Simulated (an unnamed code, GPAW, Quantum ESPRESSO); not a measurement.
# CdS: valence-band photoemission

Wanted: projected DOS of CdS, weighted into photoemission and X-ray emission spectra, at several levels of theory. Spin–orbit coupling is left out of the bands throughout.

Main program and level: unnamed code, Quantum ESPRESSO 7.5 and GPAW 26.7.0; DFT, LDA, plane-wave PAW, default files, scalar-relativistic, in the first sound run; inputs show where later runs differ.

Report form: the programs' logs are mostly left out.

## 1. The structure

It takes space group F-43m (No. 216, cubic). The conventional cell has a = 5.833 Å, b = 5.833 Å, c = 5.833 Å, α = 90.00°, β = 90.00°, γ = 90.00°. Nearest to Cd lie 4 S at 2.53 Å. Nearest to S lie 4 Cd at 2.53 Å. Farther neighbours and most contacts between anions are not listed.

Coordinates:

```cif
data_structure
_symmetry_space_group_name_H-M 'F-43m'
_symmetry_Int_Tables_number 216
_cell_length_a 5.8330
_cell_length_b 5.8330
_cell_length_c 5.8330
_cell_angle_alpha 90.000
_cell_angle_beta 90.000
_cell_angle_gamma 90.000
_cell_volume 198.46
loop_
_atom_site_label
_atom_site_type_symbol
_atom_site_symmetry_multiplicity
_atom_site_Wyckoff_symbol
_atom_site_fract_x
_atom_site_fract_y
_atom_site_fract_z
_atom_site_occupancy
Cd1 Cd 4 a 0.00000 0.00000 0.00000 1
S1 S 4 c 0.25000 0.25000 0.25000 1
```

## 2. The base run

First the ground state, then the DOS by atom and shell, which the cross sections turn into spectra. The DOS is taken on a denser mesh than the density.

input.yaml

```yaml
crystal:
  lattice:
    - [0.0, 2.9165, 2.9165]
    - [2.9165, 0.0, 2.9165]
    - [2.9165, 2.9165, 0.0]
  atoms:
    - { symbol: Cd, position: [0.0, 0.0, 0.0] }
    - { symbol: S, position: [0.75, 0.75, 0.75] }
kpoints:
  mp_grid: { grid: [8, 8, 8] }
  band_path:
    path:
      - [[0.0, 0.0, 0.0], [-0.5, -0.5, 0.0], [-0.375, -0.375, 0.25]]
      - [[-0.375, 0.0, 0.375], [0.0, 0.0, 0.0], [0.0, 0.0, 0.5], [-0.5, -0.25, 0.25], [-0.5, -0.5, 0.0]]
    npoints: 15
scf:
  occupations: { method: fermi_dirac, width: 0.02 }
  n_extra_bands: 8
hamiltonian:
  xc: lda
  pseudopotentials: { kind: paw }
output:
  forces: true
  stress: true
  dos:
    projected: true
    de: 0.05
    e_range: [-28, 12]
    nscf_kmesh: { grid: [14, 14, 14] }
  fatbands: true
  write_density: true
  write_potential: true
  elf: true
  volumetric_format: npy
```

The run is started by

```bash
> dft run input.yaml --threads 4 --pin off --max-ram 8192MiB --backend cpu --events-out ev --progress --plain --runs-dir out
```

Wall time 4.8 s (4 threads of Arm Neoverse V2, shared host); peak memory 0.33 GiB; 16 s of CPU time.

This step gave:

```yaml
free_energy: -8988.6294 eV
fermi_energy: 7.071 eV
symmetry_operations: 24
pressure: -2.458 GPa
gap_on_the_k_mesh: 0.8639 eV
zero_of_energy: valence-band maximum
share_of_occupied_states_in_no_projected_shell: 0.0116 of the occupied states in the window
gap_on_the_path: 0.8639 eV
least_direct_gap_on_the_path: 0.8639 eV
valence_top_on_path: 0 eV
```

The electronic bands at the labelled points (eV, zero at the valence-band maximum; v1 is the highest filled band, c1 the lowest empty one):

```tsv
point	v4	v3	v2	v1	c1	c2
Γ	-7.27	0.00	0.00	0.00	0.86	6.34
0.47 of the way	-7.23	-2.23	-0.95	-0.95	3.25	4.72
X	-6.83	-4.06	-1.92	-1.92	3.31	4.15
0.47 of the way	-6.78	-4.05	-2.17	-1.84	3.58	4.42
U	-6.69	-4.04	-2.60	-1.56	4.01	5.26
jump to K	-6.69	-4.04	-2.60	-1.56	4.01	5.26
0.47 of the way	-7.20	-3.01	-1.55	-0.50	3.55	5.94
Γ	-7.27	0.00	0.00	0.00	0.86	6.34
0.47 of the way	-7.27	-2.38	-0.37	-0.37	2.48	6.00
L	-6.89	-4.52	-0.77	-0.77	2.76	6.82
0.47 of the way	-6.79	-4.25	-1.90	-1.19	4.05	5.67
W	-6.63	-4.01	-2.33	-2.24	5.23	5.26
0.53 of the way	-6.74	-4.04	-2.11	-2.07	3.95	4.58
X	-6.83	-4.06	-1.92	-1.92	3.31	4.15
```

Of the projections kept (Cd s, Cd d, S s, S p, not projected), the largest for each band there; the rest of the weight can lie on other orbitals:

```tsv
point	v4	v3	v2	v1	c1	c2
Γ	Cd d 1.00	S p 0.91	S p 0.91	S p 0.91	Cd s 0.68	not projected 0.99
X	Cd d 0.88	S p 0.57	S p 0.93	S p 0.93	not projected 0.99	Cd s 0.42
U	Cd d 0.89	S p 0.61	S p 0.90	S p 0.91	not projected 0.72	not projected 0.40
K	Cd d 0.89	S p 0.61	S p 0.90	S p 0.91	not projected 0.72	not projected 0.40
Γ	Cd d 1.00	S p 0.91	S p 0.91	S p 0.91	Cd s 0.68	not projected 0.99
L	Cd d 0.92	S p 0.73	S p 0.90	S p 0.90	Cd s 0.52	not projected 0.98
```

The DOS has structure finer than the step of the table below, so its rows give means over 1 eV, whole bins alone (the curve runs from -13.8 to 12.3 eV). Peaks (eV: height): total -11.8: 8.78, -7.6: 19.8, -7.2: 22.7, -4.0: 4.65; Cd 4d -7.6: 18.4, -7.2: 22.6; S 3p -7.6: 1.31, -4.0: 2.89, -1.8: 1.98; S 3s -11.8: 7.59; Cd 5s -11.9: 0.502, -4.0: 1.52, 4.3: 0.559.

* holds the states left over by the projection beside any projected weight of its own. DOS against E, zero at the valence-band maximum; means over each step; values in states/eV/cell:

```tsv
E (eV)	total	Cd 4d	S 3p	S 3s	Cd 5s	Cd 5p*
-13	0	0	0	0	0	0
-12	2.00	0.161	0.00195	1.66	0.173	0.00711
-11	0	0	0	0	0	0
-10	0	0	0	0	0	0
-9	0	0	0	0	0	0
-8	3.56	3.32	0.231	0.00193	0.0116	0.00423
-7	6.44	6.15	0.113	0.114	0.0454	0.0100
-6	0	0	0	0	0	0
-5	0.00454	3.5e-5	0.00325	7.6e-5	0.00110	7.4e-5
-4	1.37	0.0546	0.866	0.0377	0.394	0.0175
-3	0.502	0.0406	0.324	0.0348	0.0896	0.0128
-2	1.89	0.103	1.63	0.0211	0.0503	0.0877
-1	1.95	0.125	1.72	0.00854	0.0189	0.0738
0	0.290	0.0225	0.259	5.3e-4	0.00103	0.00653
1	0.00690	6.2e-5	0.00134	0.00158	0.00384	7.7e-5
2	0.0823	5.6e-4	0.0214	0.0140	0.0434	0.00294
3	0.513	0.00126	0.119	0.0477	0.257	0.0887
4	1.31	0.00351	0.253	0.0419	0.469	0.544
5	1.12	0.00287	0.187	0.00553	0.245	0.676
6	1.03	0.00227	0.0581	0.00183	0.0427	0.921
7	2.20	0.00320	0.0687	0.00217	0.0496	2.07
8	1.18	0.00192	0.0334	9.5e-4	0.0300	1.11
9	0.741	9.7e-4	0.0183	4.4e-4	0.0175	0.704
10	1.54	0.00131	0.0218	8.4e-4	0.0137	1.50
11	0.817	5.3e-4	0.00318	7.4e-4	0.00355	0.809
```

This run's widths, added to any smearing of the DOS itself: Gaussian 0.1 eV, Lorentzian 0.2 eV plus 0.03 an eV of depth. Table of intensity by binding energy, zero at the valence-band maximum; values in % of the maximum within 13 eV:

```tsv
binding energy (eV)	21.2 eV	40.8 eV	400 eV	1486.7 eV	8047.8 eV
-1.0	0.580	0.150	0.222	0.180	0.214
-0.5	0.989	0.200	0.329	0.251	0.290
0.0	3.63	0.465	0.965	0.646	0.673
0.5	14.5	1.47	3.51	2.19	2.20
1.0	25.8	2.39	6.07	3.71	3.84
1.5	26.2	2.34	6.13	3.74	4.20
2.0	22.1	2.03	5.25	3.27	4.10
2.5	14.0	1.52	3.60	2.40	3.55
3.0	6.05	1.07	2.03	1.63	3.37
3.5	8.35	1.40	2.77	2.25	5.45
4.0	16.6	1.97	4.77	3.71	11.1
4.5	4.73	1.20	1.87	1.60	3.16
5.0	2.31	1.46	1.63	1.57	1.97
5.5	2.72	2.32	2.42	2.39	2.63
6.0	4.78	4.56	4.64	4.64	4.90
6.5	14.6	14.7	14.9	15.0	15.8
7.0	51.6	52.4	52.6	52.7	54.1
7.5	98.3	97.1	97.3	97.2	97.0
8.0	23.6	23.1	23.2	23.1	23.2
8.5	6.45	6.32	6.39	6.38	6.58
9.0	3.00	2.94	3.01	3.02	3.28
9.5	1.74	1.72	1.81	1.83	2.20
10.0	1.15	1.17	1.30	1.33	1.90
10.5	0.814	0.907	1.14	1.20	2.21
11.0	-	0.896	1.41	1.57	3.89
11.5	-	1.72	3.70	4.31	13.1
12.0	-	3.18	7.83	9.29	30.5
12.5	-	0.990	2.26	2.66	8.61
13.0	-	0.462	0.854	0.976	2.79
13.5	-	0.308	0.493	0.549	1.40
```

Maxima picked by a test of local sharpness, so broad peaks and shoulders can be missing; peaks within 0.45 eV of a curve's cut are left out. Valence peaks, by row:

```tsv
photon energy (eV)	binding energy (eV)	height (% of the maximum within 13 eV)	main shell	its share (%)
21.2	7.403	100	Cd 4d	95.62
21.2	4.003	17.03	S 3p	91.4
21.2	1.303	26.31	S 3p	93.53
40.8	7.353	100	Cd 4d	99.85
400	11.9	8.632	S 3s	71.75
400	7.403	100	Cd 4d	99.02
400	4.003	4.882	S 3p	57.85
1487	11.9	10.22	S 3s	74.9
1487	7.353	100	Cd 4d	99.41
8048	11.9	33.19	S 3s	85.76
8048	7.353	100	Cd 4d	98.29
8048	4.003	11.45	Cd 5s	72.22
```

The intensity has structure finer than the step of the table below, so its rows give means over 0.5 eV, whole bins alone (the curve runs from -13.8 to 1.47 eV). Peaks (eV: height): S K-beta -7.53: 16.6, -3.93: 48.4, -1.43: 100.0; S L2,3 -11.93: 98.4.

Shapes are the site's partial DOS without matrix elements, which overweights lines from ligand s bands. Table of intensity by emission energy less the core level's binding energy, zero at the valence-band maximum; means over each step; values in % of the unpolarised maximum:

```tsv
emission energy less the core level's binding energy (eV)	S K-beta	S L2,3
-13.5	0.348	2.32
-13.0	0.397	5.25
-12.5	0.472	21.2
-12.0	0.566	79.5
-11.5	0.617	37.3
-11.0	0.693	7.27
-10.5	0.828	2.88
-10.0	1.04	1.56
-9.5	1.39	0.995
-9.0	2.09	0.714
-8.5	3.85	0.582
-8.0	9.57	0.631
-7.5	15.3	1.53
-7.0	9.18	5.88
-6.5	5.19	3.63
-6.0	4.41	0.581
-5.5	5.54	0.306
-5.0	9.67	0.257
-4.5	24.2	0.570
-4.0	45.3	2.13
-3.5	37.8	2.28
-3.0	35.0	1.80
-2.5	57.4	1.41
-2.0	85.7	1.14
-1.5	98.8	0.826
-1.0	92.2	0.499
-0.5	60.2	0.223
0.0	25.8	0.0758
0.5	10.2	0.0524
1.0	5.55	0.0455
```

Window up to 12.3 eV. Shell moments, by row:

```tsv
element	shell	occupied states an atom	centre of occupied part (eV)	rms width of occupied part (eV)	centre up to the window's top (eV)	rms width up to the window's top (eV)
Cd	5s	0.7855	-5.69	3.566	0.384	5.58
Cd	5p*	0.2197	-2.498	2.344	8.099	2.908
Cd	4d	9.975	-7.242	1.198	-7.216	1.34
S	3s	1.874	-11.12	2.319	-10.24	4.17
S	3p	5.144	-2.349	1.784	-1.377	3.061
```

The broadened DOS, unweighted empty DOS has structure finer than the step of the table below, so its rows give means over 0.5 eV, whole bins alone (the curve runs from -0.928 to 11.7 eV). Peaks (eV: height): 4.07: 1.39, 5.57: 1.46, 6.97: 2.56, 9.97: 1.85.

The broadened DOS, unweighted empty DOS by E, zero at the valence-band maximum; means over each step:

E (eV), broadened DOS, unweighted empty DOS (states/eV/cell) and a bar:
```
      0.5       0.00 
      1.0       0.01 
      1.5       0.03 
      2.0       0.08 #
      2.5       0.21 ###
      3.0       0.53 #######
      3.5       0.95 ############
      4.0       1.34 #################
      4.5       1.17 ###############
      5.0       1.06 #############
      5.5       1.40 ##################
      6.0       1.01 #############
      6.5       1.33 #################
      7.0       2.39 ##############################
      7.5       1.60 ####################
      8.0       1.13 ##############
      8.5       1.09 ##############
      9.0       0.70 #########
      9.5       1.01 #############
     10.0       1.71 #####################
     10.5       1.06 #############
     11.0       0.82 ##########
```

Electrostatic potential energy in the ac plane of a cell with a along [110], b along [-110] and c along [001] of the cube at fractional y = 0.000, with atoms of Cd and S within 0.2 Å of it. With pseudopotentials it is smooth inside the atoms' cores, unlike the true potential.

Ten even steps from '0' (-29 eV) to '9' (12 eV), each cell a mean:
```
02489999842013689998631
33689999863335799999743
67899999987667999999976
89999999999899999999999
99999999999999999999999
99999999999999999999999
99999999999999999999999
99999999999999999999999
99999889999999999899999
99997557999999986468999
99972002799999850005899
99960110699999820203899
88860001688888830003888
45774115775446862136864
23588778853224787778732
02479999742003689998630
```
Columns run along a (8.2 Å; values clipped at the 3rd and 97th percentile), rows up along c (5.8 Å), edges of the conventional cell, whose origin can differ from the input's. Atoms in or near the plane, at fractional coordinates: Cd at (0.50, 0.00), Cd at (0.00, 0.00), S at (0.75, 0.25), S at (0.25, 0.25).

Valence density in the ac plane of a cell with a along [110], b along [-110] and c along [001] of the cube at fractional y = 0.000, with atoms of Cd and S within 0.2 Å of it. It is the smooth field of the valence electrons, not physical close to the nuclei.

Values in e/Å³, 9 rows by 16 columns, each cell a mean:
```
11  2  0  0  0  0  1  8 11  2  0  0  0  0  1  8
 1  0  0  0  0  0  0  0  1  0  0  0  0  0  0  0
 0  0  0  0  0  0  0  0  0  0  0  0  0  0  0  0
 0  0  0  0  0  0  0  0  0  0  0  0  0  0  0  0
 0  0  0  0  0  0  0  0  0  0  0  0  0  0  0  0
 0  0  0  1  1  0  0  0  0  0  0  1  1  0  0  0
 0  0  1  1  1  1  0  0  0  0  1  1  1  1  0  0
 2  1  1  1  1  1  0  1  2  1  1  1  1  1  0  1
16  3  0  0  0  0  1 12 16  3  0  0  0  0  1 12
```
Columns run along a (8.2 Å), rows up along c (5.8 Å), edges of the conventional cell, whose origin can differ from the input's. Atoms in or near the plane, at fractional coordinates: Cd at (0.50, 0.00), Cd at (0.00, 0.00), S at (0.75, 0.25), S at (0.25, 0.25).

ELF in the ac plane of a cell with a along [110], b along [-110] and c along [001] of the cube at fractional y = 0.000, with atoms of Cd and S within 0.2 Å of it. It is the smooth field of the valence electrons, not physical close to the nuclei.

Ten even steps from '_' (0.01) to '@' (0.85), each cell a mean:
```
%%**--::..::::..::==**%%##++::....::....::++##
++==--....____....--==++++--::..______..::--++
::::....________..::::::::::..________....::::
......____________..........______________....
______________________________________________
______________________________________________
__________....____________________..__________
______..::----::..____________::------::______
____..==**%%%%**==..________--++##%%##++--____
__..==##@@@@@@@@##==..____::**%%@@@@@@%%++::__
__::**%%@@####@@%%**::__..==##@@%%**%%@@##==..
..::**@@##..::%%@@**::....==%%@@==__==@@%%==..
..::++@@@@--==@@@@++::....--##@@**::**@@##--..
--::::##@@@@@@@@##::::----::==@@@@%%@@@@==::--
**++::--##@@@@##--::++****--::**%%@@%%++::==**
@@**--::==****==::--##@@%%++::::++**++::::++%%
```
Columns run along a (8.2 Å), rows up along c (5.8 Å), edges of the conventional cell, whose origin can differ from the input's. Atoms in or near the plane, at fractional coordinates: Cd at (0.50, 0.00), Cd at (0.00, 0.00), S at (0.75, 0.25), S at (0.25, 0.25).

The spectra weight each projected shell by its atomic cross section (Dirac–Hartree–Slater) and angular factor, for unpolarised light with the analyser at 60° from the beam. Broadening, on top of any smearing of the DOS itself: a Gaussian of 0.1 eV and a Lorentzian of 0.2 eV plus 0.03 times the binding energy (full widths), Fermi edge at 300 K. Curves are cut 10 eV under the photon energy, above any shell that the free atom's threshold puts out of reach, or at the lower edge of the window: 10.8 eV at 21.2 eV, 13.9 eV at 40.8 eV, 13.9 eV at 400 eV, 13.9 eV at 1486.7 eV and 13.9 eV at 8047.8 eV. A star in tables and legends marks shells that hold the states left over by the projection (1.2 % of the filled ones), a stand-in for orbitals that the files don't project on. Dipole terms alone, which is rough above 3 keV; no background, satellites or final-state effects.

How the area divides among the shells (%):

```tsv
shell	21.2 eV	40.8 eV	400 eV	1486.7 eV	8047.8 eV
Cd 5s	0.0	0.1	0.5	1.0	7.6
Cd 4d	60.1	96.9	84.7	87.9	69.7
S 3s	0.0	1.2	5.1	6.6	19.6
S 3p	39.7	1.9	9.6	4.5	2.8
```

At this level the gap is 0.86 eV on the path.

## 3. With PBEsol

This step: DFT, PBEsol, plane-wave PAW, default files, scalar-relativistic (unnamed code).

The run is repeated with PBEsol on the same cell, to see how much the levels hang on the functional.

input.yaml, as its differences from that of step 2:

```diff
@@ -19,3 +19,3 @@
 hamiltonian:
-  xc: lda
+  xc: pbesol
   pseudopotentials: { kind: paw }
@@ -30,5 +30 @@
   fatbands: true
-  write_density: true
-  write_potential: true
-  elf: true
-  volumetric_format: npy
```

The job ended after 4.1 s (4 threads; peak memory 0.33 GiB; 15 s of CPU time).

This step gave:

```yaml
free_energy: -9070.2228 eV
fermi_energy: 7.317 eV
pressure: -0.2711 GPa
gap_on_the_k_mesh: 1.003 eV
share_of_occupied_states_in_no_projected_shell: 0.0113 of the occupied states in the window
gap_on_the_path: 1.003 eV
least_direct_gap_on_the_path: 1.003 eV
```

The electronic bands at the labelled points (eV, zero at the valence-band maximum; v1 is the highest filled band, c1 the lowest empty one):

```tsv
point	v4	v3	v2	v1	c1	c2
Γ	-7.24	0.00	0.00	0.00	1.00	6.42
0.47 of the way	-7.20	-2.19	-0.94	-0.94	3.35	4.81
X	-6.79	-4.01	-1.91	-1.91	3.40	4.25
0.47 of the way	-6.74	-4.00	-2.16	-1.82	3.67	4.51
U	-6.66	-3.99	-2.58	-1.55	4.10	5.35
jump to K	-6.66	-3.99	-2.58	-1.55	4.10	5.35
0.47 of the way	-7.16	-2.97	-1.54	-0.49	3.67	6.03
Γ	-7.24	0.00	0.00	0.00	1.00	6.42
0.47 of the way	-7.23	-2.34	-0.36	-0.36	2.59	6.09
L	-6.86	-4.47	-0.76	-0.76	2.89	6.89
0.47 of the way	-6.75	-4.21	-1.87	-1.18	4.16	5.73
W	-6.60	-3.96	-2.31	-2.23	5.29	5.36
0.53 of the way	-6.70	-3.99	-2.10	-2.05	4.03	4.68
X	-6.79	-4.01	-1.91	-1.91	3.40	4.25
```

Of the projections kept (Cd s, Cd d, S s, S p, not projected), the largest for each band there; the rest of the weight can lie on other orbitals:

```tsv
point	v4	v3	v2	v1	c1	c2
Γ	Cd d 1.00	S p 0.90	S p 0.90	S p 0.90	Cd s 0.69	not projected 0.99
X	Cd d 0.89	S p 0.58	S p 0.93	S p 0.93	not projected 0.99	Cd s 0.43
U	Cd d 0.89	S p 0.62	S p 0.90	S p 0.92	not projected 0.73	not projected 0.40
K	Cd d 0.89	S p 0.62	S p 0.90	S p 0.92	not projected 0.73	not projected 0.40
Γ	Cd d 1.00	S p 0.90	S p 0.90	S p 0.90	Cd s 0.69	not projected 0.99
L	Cd d 0.92	S p 0.73	S p 0.90	S p 0.90	Cd s 0.53	not projected 0.98
```

This run's widths, added to any smearing of the DOS itself: Gaussian 0.3 eV, Lorentzian 0.2 eV plus 0.05 an eV of depth. Intensity against binding energy, zero at the valence-band maximum; values in % of the maximum within 13 eV:

```tsv
binding energy (eV)	21.2 eV	40.8 eV	1486.7 eV	9251.7 eV
-1.0	0.755	0.235	0.278	0.339
-0.5	1.28	0.309	0.382	0.454
0.0	4.71	0.699	0.959	1.03
0.5	16.5	1.92	2.84	2.94
1.0	27.9	2.97	4.56	4.89
1.5	28.5	2.95	4.64	5.41
2.0	23.9	2.58	4.07	5.34
2.5	14.6	1.93	2.95	4.68
3.0	7.51	1.53	2.24	4.87
3.5	10.3	1.97	3.07	8.06
4.0	15.3	2.39	4.05	12.3
4.5	5.79	1.90	2.39	4.67
5.0	3.49	2.44	2.59	3.26
5.5	4.44	3.94	4.04	4.46
6.0	8.18	7.95	8.06	8.54
6.5	23.8	24.0	24.3	25.6
7.0	68.4	69.3	69.6	70.9
7.5	94.2	93.6	93.6	93.5
8.0	31.7	31.2	31.3	31.4
8.5	9.78	9.65	9.74	10.1
9.0	4.64	4.59	4.71	5.19
9.5	2.72	2.72	2.89	3.57
10.0	1.79	1.85	2.12	3.17
10.5	1.28	1.44	1.91	3.77
11.0	-	1.40	2.44	6.51
11.5	-	2.18	5.27	17.4
12.0	-	3.01	8.37	29.6
12.5	-	1.47	3.84	13.4
13.0	-	0.749	1.60	5.03
13.5	-	0.500	0.907	2.54
```

Maxima picked by a test of local sharpness, so broad peaks and shoulders can be missing; peaks within 0.45 eV of a curve's cut are left out. Valence peaks, by row:

```tsv
photon energy (eV)	binding energy (eV)	height (% of the maximum within 13 eV)	main shell	its share (%)
21.2	7.383	100	Cd 4d	95.8
21.2	3.933	15.81	S 3p	88.1
21.2	1.283	28.68	S 3p	92.53
40.8	7.383	100	Cd 4d	99.81
1487	11.93	8.634	S 3s	72.3
1487	7.383	100	Cd 4d	99.3
1487	3.933	4.172	Cd 4d	44.69
9252	11.93	30.4	S 3s	84.57
9252	7.333	100	Cd 4d	97.75
9252	3.933	12.78	Cd 5s	70.35
```

Spectra as before, but with a recipe of its own (widths, and in some runs the light), which changes peak heights and what is resolved: Gaussian 0.3 eV, Lorentzian 0.2 eV plus 0.05 times the binding energy, unpolarised light, analyser at 54.7°, Fermi edge at 77 K; some photon energies differ too.

The two runs compared:

```tsv
quantity	this run	base run	difference
gap on the path (eV)	1.003	0.8639	0.139
least direct gap on the path (eV)	1.003	0.8639	0.139
gap on the k-mesh (eV)	1.0030	0.86388	0.139
```

One result that differs is the gap on the k-mesh, 1.00 eV against 0.864 eV.

At this level the gap is 1.00 eV on the path.

[end of part 1 of 2]

[Logs are printed without paths, hosts, clocks, repeated set-up lines and the standing remarks that a program may print on its own settings, such as how far it seeks lower states.]

[Hosts, paths, dates, database ids (printed as entryN), source tags and the programs' standing remarks are cut or masked in the printed files.]

[Maps of the electrostatic potential energy from the unnamed code leave out the sawtooth potential of an applied field or a dipole correction, so their vacuum need not be flat; work functions include it.]

[Peak lists hold at most the 14 tallest peaks of each spectrum; further lines can be left out.]
